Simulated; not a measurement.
Method: DFT PBE, scalar-relativistic, plane waves, PAW. Settings: cutoff 420 eV, Γ-centred meshes spaced at most about 0.3 Å⁻¹, and about 0.25 Å⁻¹ or finer for metals (2π included), Gaussian smearing. No spin polarisation in the final relaxations.

These are static total energies at zero pressure.

Compare these two cells of SrAlO, each relaxed at this level.

A.

```
Sr Al O
1.0
     3.29155    0.00000    0.00000
    -1.64577    2.85056    0.00000
     0.00000    0.00000    5.79833
Sr Al O
1 1 1
Direct
  0.66667 0.33333 0.71496
  0.00000 0.00000 0.22712
  0.33333 0.66667 0.05792
```

B.

```
Sr Al O
1.0
     3.73890    0.00000    0.00000
     0.00000    3.73890    0.00000
     0.00000    0.00000    4.00546
Sr Al O
1 1 1
Direct
  0.00000 0.00000 0.00000
  0.50000 0.50000 0.50000
  0.50000 0.50000 0.00000
```

Question: Which is lower in energy, and by how much?

Answer: B is lower, by 0.51 eV/atom. A has space group P3m1 (No. 156), 18.1 Å³/atom and no gap on its mesh; B has space group P4/mmm (No. 123), 18.7 Å³/atom and no gap. Counting O atoms around Al and Sr (those within 1.25 times the shortest such distance or 1.15 times the sum of covalent radii), A has Sr 3, Al 3 and B has Sr 4, Al 2. In A, Sr is surrounded by 3 O at 2.75 Å, 6 Sr at 3.29 Å and 6 Al at 3.41–3.53 Å; Al has 3 O at 2.14 Å, 6 Al at 3.29 Å and 6 Sr at 3.41–3.53 Å; around O lie 3 Al at 2.14 Å and 3 Sr at 2.75 Å. In B, around Sr lie 4 O at 2.64 Å, 8 Al at 3.32 Å, 4 Sr at 3.74 Å and 2 Sr at 4.01 Å; around Al lie 2 O at 2.00 Å and 8 Sr at 3.32 Å; O is surrounded by 2 Al at 2.00 Å and 4 Sr at 2.64 Å. Both come from invented guesses.

In P3m1, P4/mmm an odd number of electrons in the primitive cell allows no gap without spin; a larger cell or a magnetic state could open one. A magnetic state wasn't ruled out in cells without spin, among them P3m1. Cells relaxed within their symmetry can be saddle points.

Run times: of two of the runs behind this (PBE cell relaxation; inputs of 3 atoms), the shorter needed 59 s of wall time and the longer 4.1 min, on one thread of Intel Xeon at 2.7 GHz. Launch command: `dft run input.yaml --threads 1 --pin off --max-ram 2560MiB --backend cpu --events-out ev --progress --plain --runs-dir out`. The hosts were shared, and the program was a development build.
